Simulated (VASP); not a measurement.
# MnO₂: DFT+U with U raised in steps, by symmetry

MnO₂, Pnnm (no. 58), 6 atoms in the cell. PBE, DFT+U, U raised in steps; PAW potentials Mn_pv, O (PBE set).

| Symmetry (ISYM) | U at once less U in steps (meV/atom) | Gap with U at once (eV) | Time (s) |
|---|---|---|---|
| 0 | 0.0 | 0.49 | 336 |
| 2 | 0.0 | 0.49 | 168 |

Limits: One magnetic order was run, so the gaps needn't be those of the ground state; other fillings of the same shell may lie lower.

## Input of the first row

INCAR.step1:
```
ALGO = Normal ; AMIX = 0.2
AMIX_MAG = 0.8 ; BMIX = 1E-4
BMIX_MAG = 1E-4 ; EDIFF = 1E-6
ENCUT = 520 ; GGA = PE
ISMEAR = 0 ; ISPIN = 2
ISYM = 0 ; LASPH = True
LCHARG = True ; LDAU = True
LDAUJ = 0 0 ; LDAUL = 2 -1
LDAUPRINT = 1 ; LDAUTYPE = 2
LDAUU = 0 0 ; LMAXMIX = 4
LORBIT = 11 ; LREAL = False
LWAVE = True ; MAGMOM = 5 -5 0 0 0 0
NELM = 200 ; PREC = Accurate
SIGMA = 0.05
```

INCAR.step2, as INCAR.step1 but for:
```
- LDAUU = 0 0
+ ICHARG = 1
+ ISTART = 1
+ LDAUU = 1 0
```

INCAR.step3, as INCAR.step2 but for:
```
- LDAUU = 1 0
+ LDAUU = 2 0
```

INCAR.step4 to INCAR.step6 change the same tag again: LDAUU = 3 0, 4 0, 5 0.

INCAR.step7, as INCAR.step6 but for:
```
- ICHARG = 1
- ISTART = 1
- LCHARG = True
- LWAVE = True
+ LCHARG = False
+ LWAVE = False
```

KPOINTS:
```
k-points
0
Gamma
  5 5 7
```

POSCAR:
```
MnO2
1.0
    4.3305759700      0.0000000000      0.0000000000
    0.0000000000      4.4623126700      0.0000000000
    0.0000000000      0.0000000000      2.8624768000
Mn O
2 4
Direct
    0.5000000000      0.5000000000      0.5000000000
    0.0000000000      0.0000000000      0.0000000000
    0.2139923600      0.8229626700      0.5000000000
    0.2860076400      0.3229626700      0.0000000000
    0.7139923600      0.6770373300      0.0000000000
    0.7860076400      0.1770373300      0.5000000000
```

Commands (each step's output is kept before the next begins):
```
cat potpaw_PBE.64/Mn_pv/POTCAR potpaw_PBE.64/O/POTCAR > POTCAR
cp INCAR.step1 INCAR
mpirun -np 4 vasp_std > vasp.out
cp INCAR.step2 INCAR
mpirun -np 4 vasp_std > vasp.out
cp INCAR.step3 INCAR
mpirun -np 4 vasp_std > vasp.out
cp INCAR.step4 INCAR
mpirun -np 4 vasp_std > vasp.out
cp INCAR.step5 INCAR
mpirun -np 4 vasp_std > vasp.out
cp INCAR.step6 INCAR
mpirun -np 4 vasp_std > vasp.out
rm WAVECAR CHGCAR CHG
cp INCAR.step7 INCAR
mpirun -np 4 vasp_std > vasp.out
```

Changes of the last row against the first:
```
(all steps)
- ISYM = 0
+ ISYM = 2
```

VASP 6.6.1 took 336 s on 4 cores (AMD EPYC 9R45 (Zen 5)), a shared host.
